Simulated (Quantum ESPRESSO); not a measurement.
# Simulated XPS, UPS and emission spectra of Li2O, part 4 of 21

Wanted: projected DOS of Li2O, weighted into photoemission and X-ray emission spectra, at several levels of theory.

Quantum ESPRESSO 7.5; DFT, PBE, plane waves, ultrasoft GBRV pseudopotentials, scalar-relativistic (the session's first sound run).

So far. Step 2 (The base run: self-consistent run): At this level the gap is 5.01 eV on the k-mesh of the self-consistent run, which can miss the band edges.

## (4) Projected DOS and spectra (continued)

Shapes are the site's partial DOS without matrix elements, which overweights lines from ligand s bands. The intensity, O K by emission energy less the core level's binding energy, zero at the valence-band maximum; read off at these points:

```
emission energy less the core level's binding energy (eV)  intensity, O K (% of the unpolarised maximum)
                                                      -17                                         0.0347
                                                      -16                                         0.0430
                                                      -15                                         0.0522
                                                      -14                                         0.0538
                                                      -13                                         0.0610
                                                      -12                                         0.0724
                                                      -11                                         0.0881
                                                      -10                                          0.110
                                                       -9                                          0.141
                                                       -8                                          0.188
                                                       -7                                          0.264
                                                       -6                                          0.399
                                                       -5                                          0.684
                                                       -4                                           1.54
                                                       -3                                           10.3
                                                       -2                                           48.0
                                                       -1                                           98.7
                                                        0                                           38.0
                                                        1                                           2.48
```

The spectra weight each projected shell by its atomic cross section (Dirac–Hartree–Slater) and angular factor, for unpolarised light with the analyser at 54.7° from the beam. Broadening, on top of any smearing of the DOS itself: a Gaussian of 0.35 eV and a Lorentzian of 0.05 eV plus 0.08 times the binding energy (full widths). Curves are cut 10 eV under the photon energy, above any shell that the free atom's threshold puts out of reach, or at the lower edge of the window: 11.2 eV at 21.2 eV, 17.2 eV at 60 eV, 17.2 eV at 400 eV, 17.2 eV at 1486.7 eV and 17.2 eV at 9251.7 eV. Dipole terms alone, which is rough above 3 keV; no background, satellites or final-state effects.

Share of each shell in the spectrum's area (%), by photon energy:

```
shell  21.2 eV  60 eV  400 eV  1486.7 eV  9251.7 eV
 O 2s      0.0   12.1    55.9       81.7       96.3
 O 2p     98.8   87.5    43.8       18.1        3.6
```

## (5) The base run: bands

The bands are solved at chosen points on the fixed potential.

Contents of bands.in:

```
&control
  calculation = 'bands'
  prefix = 'pes'
  outdir = './tmp'
  pseudo_dir = './pp'
  verbosity = 'high'
/
&system
  ibrav = 0
  nat = 3
  ntyp = 2
  ecutwfc = 40.0
  ecutrho = 200.0
  occupations = 'smearing'
  nbnd = 16
  smearing = 'fd'
  degauss = 0.00147
/
&electrons
  conv_thr = 1.8e-08
  mixing_beta = 0.5
  electron_maxstep = 120
  diago_full_acc = .true.
/
ATOMIC_SPECIES
O 15.9990 o_pbe_v1.2.uspp.F.UPF
Li 6.9400 li_pbe_v1.4.uspp.F.UPF
CELL_PARAMETERS angstrom
 0.000000000 2.305000000 2.305000000
 2.305000000 0.000000000 2.305000000
 2.305000000 2.305000000 0.000000000
ATOMIC_POSITIONS crystal
O 0.000000000 0.000000000 0.000000000
Li 0.750000000 0.750000000 0.750000000
Li 0.250000000 0.250000000 0.250000000
K_POINTS crystal
92
 0.00000000 0.00000000 0.00000000 1
 0.03333333 0.00000000 0.03333333 1
 0.06666667 0.00000000 0.06666667 1
 0.10000000 0.00000000 0.10000000 1
 0.13333333 0.00000000 0.13333333 1
 0.16666667 0.00000000 0.16666667 1
 ! [... 84 more points ...]
 0.50000000 0.01666667 0.51666667 1
 0.50000000 0.00000000 0.50000000 1
```

On the command line:

```
$ OMP_NUM_THREADS=1 mpirun -n 4 pw.x -nk 4 -in bands.in > bands.out
```

Log:

```text
[banner, memory and clock lines left out]
Program PWSCF v.7.5 starts

          URL

     Atomic positions and unit cell read from directory:
     ./tmp/pes.save/

     Message from routine setup:
     using ibrav=0 with symmetry is DISCOURAGED, use correct ibrav instead

     G-vector sticks info

     bravais-lattice index     =            0
     lattice parameter (alat)  =       6.1601  a.u.
     unit-cell volume          =     165.2873 (a.u.)^3
     number of atoms/cell      =            3
     number of atomic types    =            2
     number of electrons       =        12.00
     number of Kohn-Sham states=           16
     kinetic-energy cutoff     =      40.0000  Ry
     charge density cutoff     =     200.0000  Ry
     Exchange-correlation=  SLA  PW   PBX  PBC
                           (   1   4   3   4   0   0   0)

     celldm(1)=   6.160058  celldm(2)=   0.000000  celldm(3)=   0.000000
     celldm(4)=   0.000000  celldm(5)=   0.000000  celldm(6)=   0.000000

     crystal axes: (cart. coord. in units of alat)
               a(1) = (   0.000000   0.707107   0.707107 )
               a(2) = (   0.707107   0.000000   0.707107 )
               a(3) = (   0.707107   0.707107   0.000000 )

     reciprocal axes: (cart. coord. in units 2 pi/alat)
               b(1) = ( -0.707107  0.707107  0.707107 )
               b(2) = (  0.707107 -0.707107  0.707107 )
               b(3) = (  0.707107  0.707107 -0.707107 )

     PseudoPot. # 1 for O  read from file:
     ./pp/o_pbe_v1.2.uspp.F.UPF
     Pseudo is Ultrasoft + core correction, Zval =  6.0
     Generated by new atomic code, or converted to UPF format
     Using radial grid of  737 points,  5 beta functions with:
                l(1) =   0
                l(2) =   0
                l(3) =   1
                l(4) =   1
                l(5) =   2
     Q(r) pseudized with  8 coefficients,  rinner =    0.900   0.900   0.900
                                                       0.900   0.900

     PseudoPot. # 2 for Li read from file:
     ./pp/li_pbe_v1.4.uspp.F.UPF
     Pseudo is Ultrasoft, Zval =  3.0
     Generated by new atomic code, or converted to UPF format
     Using radial grid of  751 points,  5 beta functions with:
                l(1) =   0
                l(2) =   0
                l(3) =   0
                l(4) =   1
                l(5) =   1
     Q(r) pseudized with 10 coefficients,  rinner =    1.150   1.150   1.150

     atomic species   valence    mass     pseudopotential
     O                 6.00    15.99900     O ( 1.00)
     Li                3.00     6.94000     Li( 1.00)

     48 Sym. Ops., with inversion, found

                                    s                        frac. trans.

      isym =  1     identity

 cryst.   s( 1) = (     1          0          0      )
                  (     0          1          0      )
                  (     0          0          1      )

 cart.    s( 1) = (  1.0000000 -0.0000000  0.0000000 )
                  ( -0.0000000  1.0000000  0.0000000 )
                  ( -0.0000000  0.0000000  1.0000000 )

      isym =  2     180 deg rotation - cart. axis [0,0,1]

 cryst.   s( 2) = (     0          1         -1      )
                  (     1          0         -1      )
                  (     0          0         -1      )

 cart.    s( 2) = ( -1.0000000  0.0000000  0.0000000 )
                  (  0.0000000 -1.0000000  0.0000000 )
                  (  0.0000000 -0.0000000  1.0000000 )

      isym =  3     180 deg rotation - cart. axis [0,1,0]

 cryst.   s( 3) = (     0         -1          1      )
                  (     0         -1          0      )
                  (     1         -1          0      )

 cart.    s( 3) = ( -1.0000000 -0.0000000 -0.0000000 )
                  (  0.0000000  1.0000000 -0.0000000 )
                  (  0.0000000  0.0000000 -1.0000000 )

      isym =  4     180 deg rotation - cart. axis [1,0,0]

 cryst.   s( 4) = (    -1          0          0      )
                  (    -1          0          1      )
                  (    -1          1          0      )

 cart.    s( 4) = (  1.0000000  0.0000000 -0.0000000 )
                  ( -0.0000000 -1.0000000 -0.0000000 )
                  ( -0.0000000 -0.0000000 -1.0000000 )

      isym =  5     180 deg rotation - cart. axis [1,1,0]

 cryst.   s( 5) = (    -1          0          1      )
[...]
cart.    s( 5) = ( -0.0000000  1.0000000 -0.0000000 )
[...]
isym =  6     180 deg rotation - cart. axis [1,-1,0]

 cryst.   s( 6) = (     0         -1          0      )
[...]
cart.    s( 6) = (  0.0000000 -1.0000000 -0.0000000 )
[...]
isym =  7      90 deg rotation - cart. axis [0,0,-1]

 cryst.   s( 7) = (     0          1          0      )
[...]
cart.    s( 7) = (  0.0000000  1.0000000  0.0000000 )
[...]
isym =  8      90 deg rotation - cart. axis [0,0,1]

 cryst.   s( 8) = (     1          0         -1      )
[...]
cart.    s( 8) = ( -0.0000000 -1.0000000  0.0000000 )
[...]
isym =  9     180 deg rotation - cart. axis [1,0,1]

 cryst.   s( 9) = (    -1          1          0      )
[...]
cart.    s( 9) = (  0.0000000  0.0000000  1.0000000 )
[...]
isym = 10     180 deg rotation - cart. axis [-1,0,1]

 cryst.   s(10) = (     0          0         -1      )
[...]
cart.    s(10) = ( -0.0000000  0.0000000 -1.0000000 )
[...]
isym = 11      90 deg rotation - cart. axis [0,1,0]

 cryst.   s(11) = (     0          0          1      )
[...]
cart.    s(11) = ( -0.0000000 -0.0000000  1.0000000 )
[...]
isym = 12      90 deg rotation - cart. axis [0,-1,0]

 cryst.   s(12) = (     1         -1          0      )
[...]
cart.    s(12) = (  0.0000000 -0.0000000 -1.0000000 )
[...]
isym = 13     180 deg rotation - cart. axis [0,1,1]

 cryst.   s(13) = (     1          0          0      )
[...]
cart.    s(13) = ( -1.0000000  0.0000000 -0.0000000 )
[...]
isym = 14     180 deg rotation - cart. axis [0,1,-1]

 cryst.   s(14) = (    -1          0          0      )
[...]
cart.    s(14) = ( -1.0000000 -0.0000000  0.0000000 )
[...]
isym = 15      90 deg rotation - cart. axis [-1,0,0]

 cryst.   s(15) = (     0         -1          1      )
[...]
cart.    s(15) = (  1.0000000 -0.0000000 -0.0000000 )
[...]
k(   92) = (   0.5000000   0.0000000   0.5000000), wk =   0.0217391

     Dense  grid:     7823 G-vectors     FFT dimensions: (  27,  27,  27)

     Smooth grid:     5673 G-vectors     FFT dimensions: (  25,  25,  25)

     Dynamical RAM for                 wfc:       0.17 MB

     Dynamical RAM for     wfc (w. buffer):       0.17 MB

     Dynamical RAM for           str. fact:       0.24 MB

     Dynamical RAM for           local pot:       0.00 MB

     Dynamical RAM for          nlocal pot:       0.33 MB

     Dynamical RAM for                qrad:       1.62 MB

     Dynamical RAM for          rho,v,vnew:       0.81 MB

     Dynamical RAM for           G-vectors:       0.49 MB

     Dynamical RAM for          h,s,v(r/c):       0.05 MB

     Dynamical RAM for          <psi|beta>:       0.01 MB

     Dynamical RAM for                 psi:       0.34 MB

     Dynamical RAM for                hpsi:       0.34 MB

     Dynamical RAM for                spsi:       0.34 MB

     Dynamical RAM for      wfcinit/wfcrot:       0.35 MB

     Dynamical RAM for           addusdens:       3.31 MB

     Check: negative core charge=   -0.000003

     The potential is recalculated from file :
     ./tmp/pes.save/charge-density

     Starting wfcs are   14 randomized atomic wfcs +    2 random wfcs

     Band Structure Calculation
     Davidson diagonalization with overlap

     Computing kpt #:     1  of    23 on this pool

     Computing kpt #:     2  of    23 on this pool

     Computing kpt #:     3  of    23 on this pool

     Computing kpt #:     4  of    23 on this pool

     Computing kpt #:     5  of    23 on this pool

     Computing kpt #:     6  of    23 on this pool

     Computing kpt #:     7  of    23 on this pool

     Computing kpt #:     8  of    23 on this pool

     Computing kpt #:     9  of    23 on this pool

     Computing kpt #:    10  of    23 on this pool

     Computing kpt #:    11  of    23 on this pool

     Computing kpt #:    12  of    23 on this pool

     Computing kpt #:    13  of    23 on this pool

     Computing kpt #:    14  of    23 on this pool

     Computing kpt #:    15  of    23 on this pool

     Computing kpt #:    16  of    23 on this pool

     Computing kpt #:    17  of    23 on this pool

     Computing kpt #:    18  of    23 on this pool

     Computing kpt #:    19  of    23 on this pool

     Computing kpt #:    20  of    23 on this pool

     Computing kpt #:    21  of    23 on this pool

     Computing kpt #:    22  of    23 on this pool

     Computing kpt #:    23  of    23 on this pool

     ethr =  1.50E-10,  avg # of iterations = 28.9

     End of band structure calculation

          k = 0.0000 0.0000 0.0000 (   725 PWs)   bands (ev):

   -40.1072 -39.7708 -12.5825   2.8276   2.8276   2.8276   8.1528  14.8151
    14.8151  14.8151  21.9123  21.9123  21.9123  24.2699  24.2699  30.6812

          k = 0.0000 0.0471-0.0000 (   725 PWs)   bands (ev):

   -40.1057 -39.7719 -12.5796   2.7940   2.8100   2.8100   8.1952  14.8253
    14.8253  14.8471  21.4011  21.9882  21.9882  24.3012  24.7917  30.2998

          k = 0.0000 0.0943-0.0000 (   717 PWs)   bands (ev):

   -40.1015 -39.7749 -12.5710   2.6987   2.7585   2.7585   8.3141  14.8567
    14.8567  14.9427  20.4544  22.2130  22.2130  24.3949  25.7053  30.0657

          k =-0.0000 0.1414 0.0000 (   701 PWs)   bands (ev):

   -40.0947 -39.7799 -12.5571   2.5560   2.6764   2.6764   8.4858  14.9108
    14.9108  15.1001  19.4873  22.5781  22.5781  24.5512  26.3815  30.2633

          k =-0.0000 0.1886 0.0000 (   697 PWs)   bands (ev):

   -40.0855 -39.7866 -12.5385   2.3836   2.5685   2.5685   8.6770  14.9891
    14.9891  15.3161  18.6098  23.0697  23.0697  24.7699  26.5342  30.4377

          k = 0.0000 0.2357-0.0000 (   693 PWs)   bands (ev):

   -40.0744 -39.7946 -12.5160   2.1982   2.4412   2.4412   8.8496  15.0925
    15.0925  15.5861  17.8709  23.6682  23.6682  25.0510  26.2978  30.2737

          k =-0.0000 0.2828 0.0000 (   693 PWs)   bands (ev):

   -40.0618 -39.8037 -12.4906   2.0139   2.3014   2.3014   8.9663  15.2203
    15.2203  15.9041  17.3036  24.3457  24.3457  25.3947  25.8920  30.1077

          k =-0.0000 0.3300 0.0000 (   713 PWs)   bands (ev):

   -40.0484 -39.8133 -12.4634   1.8407   2.1559   2.1559   8.9980  15.3700
    15.3700  16.2617  16.9279  25.0584  25.0584  25.4274  25.8007  29.9806

          k = 0.0000 0.3771-0.0000 (   713 PWs)   bands (ev):

[...]
k = 0.0000 0.4243-0.0000 (   709 PWs)   bands (ev):

[...]
k = 0.0000 0.4714-0.0000 (   717 PWs)   bands (ev):

[...]
k =-0.0000 0.5185 0.0000 (   701 PWs)   bands (ev):

[...]
k =-0.0000 0.5657 0.0000 (   700 PWs)   bands (ev):

[...]
k =-0.0000 0.6128 0.0000 (   708 PWs)   bands (ev):

[...]
k = 0.0000 0.6600-0.0000 (   708 PWs)   bands (ev):

[...]
k = 0.0000 0.7071 0.0000 (   692 PWs)   bands (ev):

[...]
k = 0.0118 0.7071 0.0118 (   704 PWs)   bands (ev):

[...]
k = 0.0236 0.7071 0.0236 (   708 PWs)   bands (ev):

[...]
k = 0.0354 0.7071 0.0354 (   712 PWs)   bands (ev):

[...]
k = 0.0471 0.7071 0.0471 (   712 PWs)   bands (ev):

[...]
k = 0.0589 0.7071 0.0589 (   712 PWs)   bands (ev):

[...]
k = 0.0707 0.7071 0.0707 (   712 PWs)   bands (ev):

[...]
k = 0.0825 0.7071 0.0825 (   712 PWs)   bands (ev):

[...]
k = 0.0943 0.7071 0.0943 (   710 PWs)   bands (ev):

[...]
k = 0.1061 0.7071 0.1061 (   706 PWs)   bands (ev):

[...]
k = 0.1179 0.7071 0.1179 (   704 PWs)   bands (ev):

[...]
k = 0.1296 0.7071 0.1296 (   710 PWs)   bands (ev):

[...]
k = 0.1414 0.7071 0.1414 (   710 PWs)   bands (ev):

[...]
k = 0.1532 0.7071 0.1532 (   710 PWs)   bands (ev):

[...]
k = 0.1650 0.7071 0.1650 (   710 PWs)   bands (ev):

[...]
k = 0.4596 0.4596-0.0000 (   708 PWs)   bands (ev):

[...]
k = 0.4243 0.4243-0.0000 (   704 PWs)   bands (ev):

[...]
k = 0.2121 0.2121-0.0000 (   698 PWs)   bands (ev):

[...]
k = 0.1061 0.1061-0.0000 (   707 PWs)   bands (ev):

[...]
k = 0.3536 0.6835 0.0236 (   706 PWs)   bands (ev):

[...]
k = 0.3536 0.7071 0.0000 (   700 PWs)   bands (ev):

[...]
k = 0.3300 0.7071 0.0000 (   704 PWs)   bands (ev):

[...]
k = 0.3064 0.7071 0.0000 (   712 PWs)   bands (ev):

[...]
k = 0.2828 0.7071 0.0000 (   712 PWs)   bands (ev):

[...]
k = 0.2593 0.7071 0.0000 (   712 PWs)   bands (ev):

[...]
k = 0.2357 0.7071-0.0000 (   708 PWs)   bands (ev):

   -39.9479 -39.8931 -12.3067   1.0955   1.2783   1.3848   9.3023  14.2350
    16.7198  17.3158  19.7409  22.9037  24.9323  26.9304  28.9598  29.3224

          k = 0.2121 0.7071-0.0000 (   712 PWs)   bands (ev):

   -39.9527 -39.8882 -12.3079   1.1354   1.2687   1.3938   9.0759  14.5354
    16.6695  17.3707  19.5363  23.3153  24.6328  26.8321  29.3033  29.5205

          k = 0.1886 0.7071-0.0000 (   712 PWs)   bands (ev):

   -39.9572 -39.8837 -12.3092   1.1790   1.2597   1.4021   8.8526  14.8426
    16.6232  17.4220  19.3532  23.7375  24.3378  26.7389  29.6429  29.7259

          k = 0.1650 0.7071 0.0000 (   710 PWs)   bands (ev):

   -39.9612 -39.8797 -12.3106   1.2247   1.2515   1.4096   8.6399  15.1470
    16.5811  17.4691  19.1918  24.0530  24.1663  26.6532  29.9329  29.9684

          k = 0.1414 0.7071 0.0000 (   716 PWs)   bands (ev):

[... further rows ...]
```

Run time: 3.4 s. Hardware: 4 MPI ranks of Arm Neoverse V1, shared host.

Numbers from this step:

```yaml
gap_on_the_path: 5.013 eV
least_direct_gap_on_the_path: 5.325 eV
valence_top_on_path: 8.00e-4 eV
```

Electronic bands along the path, in eV, zero at the valence-band maximum; v1 is the highest filled band, c1 the lowest empty one:

```
          point     v3     v2     v1    c1
              Γ   0.00   0.00   0.00  5.33
0.53 of the way  -1.14  -0.81  -0.81  6.11
              X  -1.60  -1.39  -1.39  5.01
0.47 of the way  -1.59  -1.59  -1.32  5.43
              U  -2.02  -1.52  -1.09  6.59
      jump to K  -2.02  -1.52  -1.09  6.59
0.47 of the way  -1.84  -0.87  -0.27  7.31
              Γ   0.00   0.00   0.00  5.33
0.47 of the way  -1.42  -0.21  -0.21  6.59
              L  -2.78  -0.45  -0.45  9.27
0.53 of the way  -2.43  -1.06  -0.86  7.91
              W  -1.83  -1.49  -1.49  7.21
0.47 of the way  -1.65  -1.57  -1.43  6.03
              X  -1.60  -1.39  -1.39  5.01
```

The electronic bands as a text plot (rows in eV):

```
    9.0 |                                        +++
    8.5 |                                      ++   ++
    8.0 |                   +++                       +
    7.5 |                  +   ++             +        +++
    7.0 |                 +                  +            ++
    6.5 |                +       ++        ++               +
    6.0 |   ++++++      +          +      +                  +
    5.5 |+++      +    +            ++++++                    ++
    5.0 |          ++++                                         +
    4.5 |
    4.0 |
    3.5 |
    3.0 |
    2.5 |
    2.0 |
    1.5 |
    1.0 |
    0.5 |
    0.0 |****                    ************
   -0.5 |   ***             *********    *   *********
   -1.0 |     *****     **** **** *       **         ****
   -1.5 |        ************    *          *           *********
   -2.0 |                *** ****            **         ****
   -2.5 |                   *                  *********
         Γ           X  U|K            Γ         L        W     X
```

At this level the gap is 5.01 eV on the path.

The path shows an indirect gap of 5.01 eV (valence top at Γ, conduction bottom at X). The least direct gap is 5.32 eV.

(Part 4 of 21 ends here.)

[Logs are printed without paths, hosts, clocks, repeated set-up lines and the standing remarks that a program may print on its own settings, such as how far it seeks lower states.]

[Hosts, paths, dates, database ids (printed as entryN), source tags and the programs' standing remarks are cut or masked in the printed files.]

[Maps of the electrostatic potential energy from the unnamed code leave out the sawtooth potential of an applied field or a dipole correction, so their vacuum need not be flat; work functions include it.]

[Peak lists hold at most the 14 tallest peaks of each spectrum; further lines can be left out.]
